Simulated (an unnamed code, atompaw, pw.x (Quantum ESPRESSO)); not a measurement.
Al (Z = 13): does the PAW (atompaw) potential hold in the solid?

| Item | Value |
| --- | --- |
| Element | Al (Z = 13) |
| Generator | atompaw 4.2.0.5 |
| Type | PAW |
| Functional | PBEsol |
| Relativity | scalar-relativistic |
| Frozen core | [Ne] |
| Valence charge | 3 |
| Reference configuration | 3s2 3p1 |
| Partial waves | 3s (bound): rc 1.85 bohr; 3s channel at 1.75 Ry: rc 1.90 bohr; 3p (bound): rc 1.90 bohr; 3p channel at 1.6 Ry: rc 1.90 bohr |
| Local potential | ultrasoft scheme with l = 2 at -0.5 Ry, radius 1.85 bohr |
| Core correction | smooth core density matched at 1.25 bohr |
| Augmentation charge | besselshape compensation charge, radius 1.40 bohr; PAW radius 1.90 bohr; waves and projectors: custom rrkj gramschmidtortho |

Crystal test: bcc Al in pw.x 7.5, no spin, 14³ k-points, Fermi–Dirac smearing 0.01 Ry, cutoffs 40/400 Ry. The reference is all-electron LAPW (unnamed code) with the same functional, mesh and smearing; V0 and B0 come from Birch–Murnaghan fits to the pressures at five volumes. Errors are pseudo minus all-electron; Δ is the rms difference of the E(V) curves that follow from these fits, minima aligned, over ±6 % about the mean V0. Mesh and smearing are coarse, so the numbers serve the comparison and aren't converged zero-temperature values; the lattice is a test structure that the element need not adopt.

All-electron: a0 = 3.215 Å (V0 = 16.61 Å³/atom), B0 = 72.6 GPa.

Task: How far does the potential miss the all-electron equation of state?

Result: mean pressure error (GPa): -0.13; a0 (Å): 3.213; a0 error (%): -0.06; B0 error (%): +0.6; Δ (meV/atom): 0.5.

```
V (Å³/atom)  P all-electron (GPa)  P pseudo (GPa)
     15.746                  4.37            4.23
     16.161                  2.13            1.99
     16.575                  0.16            0.03
     16.989                 -1.55           -1.68
     17.404                 -3.06           -3.18
```

Task: At the middle volume, how do free energy and pressure move when the wave cutoff is lowered (ecutrho held at 400 Ry)?

Result:

| cutoff (Ry) | shift of F (meV/atom) | shift of P (GPa) |
| --- | --- | --- |
| 18 | +5.3 | -0.02 |
| 24 | +1.1 | -0.03 |
| 32 | +0.3 | +0.01 |

The run at the middle volume (104 k-points, 5 iterations) took about 3.9 s on one core of a shared host (Intel(R) Xeon(R) 6975P-C, 192 threads, 378 GiB, load 111).
